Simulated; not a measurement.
**GdRh (CsCl-type structure)**

Level of theory: DFT, PBEsol, scalar-relativistic, collinear spin; plane waves to 420 eV with PAW datasets, Γ-centred 10×10×10 mesh, 0.05 eV Gaussian smearing. The datasets are the program's generated set soft_2.

```
CELL_PARAMETERS angstrom
3.40498 0.00000 0.00000
0.00000 3.40498 0.00000
0.00000 0.00000 3.40498
ATOMIC_POSITIONS crystal
Gd 0.00000 0.00000 0.00000
Rh 0.50000 0.50000 0.50000
```

The start was a prototype's sites filled with these elements; the Crystallography Open Database holds the compound in this structure.

Magnetic state: ferromagnetic, site spin moments Gd 6.95; Rh -0.12 μB.

Task: Which orbitals carry the states at the Fermi level, and how many states are there?

Result: Within 0.1 eV of it: Rh 4d 51 %, Gd 5d 35 %, Rh 5s 9 % (shares among the projected shells). The density of states at the Fermi level is about 0.76 states/eV per cell, averaged over 0.3 eV.

Density of states (tetrahedra, averaged over 0.5 eV; states/eV per cell of 2 atoms; energy in eV from the Fermi level; projections on Löwdin-orthogonalised atomic orbitals, summed over sites):

```
    E  total  Gd 4f up  Gd 4f down  Rh 4d up  Rh 4d down  Gd 5d up  Rh 5s
-5.60    0.1       0.0         0.0       0.0         0.0       0.0    0.0
-5.10    0.1       0.0         0.0       0.0         0.0       0.0    0.0
-4.60    0.2       0.0         0.0       0.0         0.0       0.0    0.1
-4.10   14.4      13.2         0.0       0.5         0.1       0.2    0.1
-3.60    2.5       0.3         0.0       0.4         0.7       0.3    0.2
-3.10    4.3       0.2         0.0       1.1         1.5       0.5    0.2
-2.60    4.6       0.1         0.0       1.7         1.7       0.4    0.1
-2.10    4.4       0.1         0.0       1.6         2.1       0.3    0.1
-1.60    4.2       0.1         0.1       1.9         1.5       0.2    0.2
-1.10    1.6       0.0         0.0       0.6         0.4       0.2    0.1
-0.60    1.0       0.0         0.0       0.2         0.2       0.1    0.1
-0.10    0.8       0.0         0.0       0.2         0.2       0.1    0.1
 0.40    1.3       0.0         0.2       0.2         0.1       0.3    0.1
 0.90    5.8       0.0         4.2       0.2         0.1       0.5    0.1
 1.40   10.3       0.0         8.6       0.3         0.3       0.7    0.1
 1.90    2.4       0.0         0.3       0.2         0.2       0.8    0.1
 2.40    2.1       0.0         0.1       0.1         0.2       0.7    0.1
 2.90    1.7       0.0         0.0       0.1         0.1       0.6    0.1
 3.40    1.6       0.0         0.0       0.1         0.1       0.5    0.1
 3.90    1.1       0.0         0.0       0.0         0.0       0.4    0.0
 4.40    1.1       0.0         0.0       0.0         0.0       0.3    0.0
 4.90    1.0       0.0         0.0       0.1         0.0       0.4    0.0
```

Without a U the 4f levels of Gd lie too near the Fermi level, so their share of the states there, and what hangs on it, is overstated. Scalar-relativistic only: spin–orbit splittings of the heavy atoms' levels are missing. Site moments are of spin, integrated over atomic spheres. No antiparallel order was tried.

The run behind this (2 atoms in its input, 2 SCF iterations) took 12 s (wall time) on 4 threads (processor not recorded). Command: `dft run input.yaml --threads 4 --pin off --max-ram 4096MiB --backend cpu --events-out ev --progress --plain --runs-dir out`. The program was a development build.
